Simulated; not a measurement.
# MgTe: a single-point run

Wanted: a converged single-point run for MgTe, and a check of what comes out. The structure is shown as the input types it. The cell is built on a prototype (rocksalt) and needn't be the phase found in nature.

Program: an electronic-structure code. Level of theory: density functional or hybrid calculation with the settings of its input, plane waves (as first typed). These are calculated values, not measurements.

1 further run of the same task is left out (it didn't finish).

## 1. The starting structure

Symmetry: Fm-3m, No. 225, cubic system. The conventional cell has a = 5.951 Å, b = 5.951 Å, c = 5.951 Å, α = 90.00°, β = 90.00°, γ = 90.00°. Mg (site symmetry m-3m) is surrounded by 6 Te at 2.98 Å. Te (site symmetry m-3m) is surrounded by 6 Mg at 2.98 Å.

As a file:

```cif
data_structure
_symmetry_space_group_name_H-M 'P 1'
_symmetry_Int_Tables_number 1
_cell_length_a 4.2079
_cell_length_b 4.2079
_cell_length_c 4.2079
_cell_angle_alpha 60.000
_cell_angle_beta 60.000
_cell_angle_gamma 60.000
_cell_volume 52.68
loop_
_atom_site_label
_atom_site_type_symbol
_atom_site_fract_x
_atom_site_fract_y
_atom_site_fract_z
_atom_site_occupancy
Mg1 Mg 0.00000 0.00000 0.00000 1
Te1 Te 0.50000 0.50000 0.50000 1
```

## 2. Input and run

Contents of input.yaml:

```yaml
crystal:
  lattice:
    - [0.0, 2.9754042756, 2.9754042756]
    - [2.9754042756, 0.0, 2.9754042756]
    - [2.9754042756, 2.9754042756, 0.0]
  atoms:
    - { symbol: Mg, position: [0.0, 0.0, 0.0] }
    - { symbol: Te, position: [0.5, 0.5, 0.5] }
kpoints:
  mp_grid: { grid: [2, 4, 6] }
hamiltonian:
  xc: pbesol
scf:
  occupations: { method: fixed }
  n_extra_bands: 4
output:
  forces: true
  stress: true
  eigenvalues: true
```

Started as:

```console
> dft run input.yaml --threads 4 --pin off --max-ram 3686MiB --backend cpu --events-out ev --progress --plain --runs-dir out
```

What happens when this is run?

This run ends as converged, with warnings (symmetry narrowed by mesh). Its log warns: «crystal.symmetry: narrowed to the stabiliser of the k-point mesh — unitary ops 48 → 4; excluded 44 operations that carry a point of the 2×4×6 mesh (shift [0, 0 ...»

The suspect setting: kpoints.mp_grid.grid is [2, 4, 6]. The mesh has lower symmetry than the crystal, so equivalent directions are sampled differently.

Run again and compare: set kpoints.mp_grid.grid to [6, 6, 6].

Cost: of two timed runs behind this (inputs of 2 atoms), the shorter needed 0.73 s of wall time and the longer 0.82 s, on 4 threads of Arm Neoverse N1. Among them: PBEsol single point, 0.73 s. The hosts were shared, so the times are rough. The program was a development build.
